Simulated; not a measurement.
Molecular dynamics on a 2×2×2 supercell (32 atoms) of SiC (NiAs type), relaxed with r2SCAN. Forces come from PBEsol: a Langevin thermostat at fixed volume, 800 K, steps of 3 fs. Computed, non-magnetic; the trajectory is short and the cell small, so nothing here is a converged average. The structure comes from a prototype and may be hypothetical.

```yaml
crystal:
  lattice:
    - [5.713705684, 1.0e-10, 0.0]
    - [-2.8568528421, 4.9482142721, 0.0]
    - [0.0, 0.0, 9.4039877758]
  atoms:
    - { symbol: Si, position: [0.0, 0.0, 0.0] }
    - { symbol: Si, position: [0.0, 0.0, 0.25] }
    - { symbol: C, position: [0.1666666667, 0.3333333333, 0.125] }
    - { symbol: C, position: [0.3333333333, 0.1666666667, 0.375] }
    - { symbol: Si, position: [0.0, 0.0, 0.5] }
    - { symbol: Si, position: [0.0, 0.0, 0.75] }
    - { symbol: C, position: [0.1666666667, 0.3333333333, 0.625] }
    - { symbol: C, position: [0.3333333333, 0.1666666667, 0.875] }
    - { symbol: Si, position: [0.0, 0.5, 0.0] }
    - { symbol: Si, position: [0.0, 0.5, 0.25] }
    - { symbol: C, position: [0.1666666667, 0.8333333333, 0.125] }
    - { symbol: C, position: [0.3333333333, 0.6666666667, 0.375] }
    - { symbol: Si, position: [0.0, 0.5, 0.5] }
    - { symbol: Si, position: [0.0, 0.5, 0.75] }
    - { symbol: C, position: [0.1666666667, 0.8333333333, 0.625] }
    - { symbol: C, position: [0.3333333333, 0.6666666667, 0.875] }
    - { symbol: Si, position: [0.5, 0.0, 0.0] }
    - { symbol: Si, position: [0.5, 0.0, 0.25] }
    - { symbol: C, position: [0.6666666667, 0.3333333333, 0.125] }
    - { symbol: C, position: [0.8333333333, 0.1666666667, 0.375] }
    - { symbol: Si, position: [0.5, 0.0, 0.5] }
    - { symbol: Si, position: [0.5, 0.0, 0.75] }
    - { symbol: C, position: [0.6666666667, 0.3333333333, 0.625] }
    - { symbol: C, position: [0.8333333333, 0.1666666667, 0.875] }
    - { symbol: Si, position: [0.5, 0.5, 0.0] }
    - { symbol: Si, position: [0.5, 0.5, 0.25] }
    - { symbol: C, position: [0.6666666667, 0.8333333333, 0.125] }
    - { symbol: C, position: [0.8333333333, 0.6666666667, 0.375] }
    - { symbol: Si, position: [0.5, 0.5, 0.5] }
    - { symbol: Si, position: [0.5, 0.5, 0.75] }
    - { symbol: C, position: [0.6666666667, 0.8333333333, 0.625] }
    - { symbol: C, position: [0.8333333333, 0.6666666667, 0.875] }
kpoints:
  mp_grid: { grid: [6, 6, 2] }
hamiltonian:
  xc: pbesol
scf:
  occupations: { method: fermi_dirac, width: 0.069 }
md:
  ensemble: nvt_langevin
  temperature: 800
  timestep: 3.0
  n_steps: 30
  initial_velocities: maxwell_boltzmann
  seed: 8754
```

Command: `dft run input.yaml --threads 4 --pin off --max-ram 3686MiB --backend cpu --events-out ev --progress --plain --runs-dir out`. It ended after 7.6 min on 4 threads of Arm Neoverse V2 (shared host), load about 0.6 per core; peak host memory 1.7 GiB.

```
step  t (fs)  T (K)  free energy F from step 0 (meV/atom)  kinetic energy (meV/atom)  largest force (eV/Å)
   0       0    775                                   0.0                      100.2                  0.00
   1       3    678                                   8.3                       87.6                  1.64
   2       6    496                                  28.9                       64.1                  3.11
   3       9    330                                  51.1                       42.6                  4.17
   4      12    287                                  64.9                       37.1                  4.64
   5      15    293                                  67.8                       37.9                  4.42
   6      18    373                                  63.9                       48.2                  3.69
   7      21    423                                  61.7                       54.7                  2.67
   8      24    403                                  63.8                       52.0                  2.51
   9      27    415                                  67.0                       53.7                  2.86
  10      30    451                                  67.3                       58.4                  3.52
  11      33    486                                  63.3                       62.8                  3.52
  12      36    491                                  60.1                       63.4                  2.97
  13      39    489                                  61.1                       63.2                  2.64
  14      42    435                                  65.6                       56.3                  2.64
  15      45    451                                  71.4                       58.3                  2.45
  16      48    444                                  77.0                       57.4                  2.91
  17      51    454                                  78.0                       58.6                  2.77
  18      54    499                                  72.5                       64.5                  2.90
  19      57    585                                  63.5                       75.7                  2.90
  20      60    646                                  56.6                       83.6                  2.49
  21      63    644                                  56.1                       83.2                  2.14
  22      66    566                                  62.0                       73.2                  2.86
  23      69    494                                  69.1                       63.8                  3.39
  24      72    483                                  71.6                       62.4                  3.56
  25      75    510                                  67.5                       65.9                  3.25
```

The temperature starts at 775 K, is lowest at step 4 (287 K, 12 fs) and ends at 510 K. The thermostat hasn't had time to restore it. The atoms start on their lattice sites with kinetic energy alone, so much of it first passes into potential energy. By the last step the atoms have moved 0.12 Å in the root mean square, the drift of the whole cell taken out, 0.22 Å at most. The job's limit cut the run after 25 of 30 steps.

Positions (Å) and forces (eV/Å) at step 25:
```
Si  -0.054  -0.190  -0.035     0.817   0.709   0.563
Si  -0.042  -0.161   2.293     0.927   0.464  -0.078
C    0.166   1.585   1.166    -2.651  -1.832   0.441
C    1.469   0.805   3.492    -0.285  -0.451   1.065
Si   0.106  -0.036   4.667    -0.217   0.634  -0.590
Si   0.004  -0.043   6.966    -0.175   0.423   1.076
C   -0.021   1.703   5.926     0.588  -1.386   0.049
C    1.336   0.753   8.196     1.241   0.163   0.447
Si  -1.352   2.284   0.010    -0.067   0.159   0.243
Si  -1.365   2.295   2.342    -0.396   0.914   0.299
C   -1.374   3.860   1.161    -0.814   2.388   0.316
C   -0.067   3.308   3.568     1.494  -1.530   0.565
Si  -1.352   2.373   4.726    -0.395   1.054  -0.420
Si  -1.416   2.520   7.106    -0.004  -0.165  -0.496
C   -1.276   4.151   5.955    -2.450  -0.782  -0.333
C    0.069   3.220   8.311    -0.831  -0.237  -1.266
Si   2.811  -0.130   0.038    -0.292  -0.539   1.435
Si   2.826  -0.139   2.438    -0.071   0.722  -1.272
C    2.883   1.569   1.191     0.118  -0.872   0.357
C    4.354   0.786   3.587    -0.392  -0.640  -0.776
Si   2.848  -0.020   4.782     1.024   0.835  -0.451
Si   2.820  -0.021   7.136     0.815   0.257  -0.052
C    2.886   1.719   5.839    -0.180  -0.971   1.005
C    4.208   0.594   8.358     1.107   2.143  -1.144
Si   1.497   2.359   0.015    -0.182  -0.004  -0.214
Si   1.416   2.389   2.383     0.573   0.133  -0.270
C    1.350   3.979   1.240     1.384   0.806   0.249
C    2.919   3.333   3.538    -0.294  -1.414   0.167
Si   1.489   2.572   4.693     0.013  -0.367   0.021
Si   1.388   2.436   7.053     0.469   0.372   0.231
C    1.490   4.103   5.855    -0.395   0.243   0.588
C    2.915   3.240   8.323    -0.479  -1.228  -1.756
```
